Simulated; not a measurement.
**WO3: a single-point run**

Wanted: field gradients for WO3.

Computed with an electronic-structure code (DFT, PBE, plane-wave PAW, default files, scalar-relativistic, frozen cores (as first typed), unless a step's input says otherwise).

## 1. The starting structure

The structure is tetragonal, space group P4/nmm (No. 129). Conventional cell: a = 5.558 Å, b = 5.558 Å, c = 3.745 Å, α = 90.00°, β = 90.00°, γ = 90.00°. W (site symmetry 4mm) is surrounded by 6 O at 1.85 to 1.97 Å. Around O (site symmetry 4mm) lie 2 W at 1.85 to 1.89 Å. O (site symmetry 2/m) is surrounded by 2 W at 1.97 Å.

As a file:

```
W O
1.0
     5.55800    0.00000    0.00000
     0.00000    5.55800    0.00000
     0.00000    0.00000    3.74500
W O
2 6
Direct
  0.50000 0.00000 0.99348
  0.00000 0.50000 0.00652
  0.50000 0.00000 0.49889
  0.00000 0.50000 0.50111
  0.25000 0.75000 0.00000
  0.75000 0.75000 0.00000
  0.75000 0.25000 0.00000
  0.25000 0.25000 0.00000
```

## 2. The calculation

input.yaml reads:

```yaml
crystal:
  lattice:
    - [5.558, 0.0, 0.0]
    - [0.0, 5.558, 0.0]
    - [0.0, 0.0, 3.745]
  atoms:
    - { symbol: W, position: [0.5, 0.0, 0.9934810621] }
    - { symbol: W, position: [0.0, 0.5, 0.0065189379] }
    - { symbol: O, position: [0.5, 0.0, 0.4988933512] }
    - { symbol: O, position: [0.0, 0.5, 0.5011066488] }
    - { symbol: O, position: [0.25, 0.75, 0.0] }
    - { symbol: O, position: [0.75, 0.75, 0.0] }
    - { symbol: O, position: [0.75, 0.25, 0.0] }
    - { symbol: O, position: [0.25, 0.25, 0.0] }
kpoints:
  mp_grid: { grid: [6, 6, 8] }
scf:
  occupations: { method: fermi_dirac, width: 0.02 }
  convergence: { dr2_threshold: 1.0e-14 }
  max_iter: 50
hamiltonian:
  xc: pbe
  pseudopotentials: { kind: paw, frozen_core: stored }
output:
  forces: true
  stress: true
  populations: true
  efg: { quadrupole_moments_barn: { O: -0.02558 } }
```

Launch:

```console
$ dft run input.yaml --threads 1 --pin off --max-ram 3072MiB --backend cpu --events-out ev --progress --plain --runs-dir out
```

What happens when this is run?

This run ends as converged, with warnings (gradients without spin orbit). Convergence says nothing about whether the input makes sense.

In the input, scf.convergence.dr2_threshold is 1.0e-14. The risk: threshold needlessly tight. Once met, so tight a threshold does no harm; it costs cycles.

The test: delete scf.convergence.dr2_threshold (the default then holds).

Timing: of two timed runs behind this (inputs of 8 atoms), the shorter took 48 s of wall time and the longer 3.5 min, on one thread of Intel Xeon at 2.5 GHz (Skylake/Cascade Lake). The hosts were shared, so the times are rough. The program was a development build.
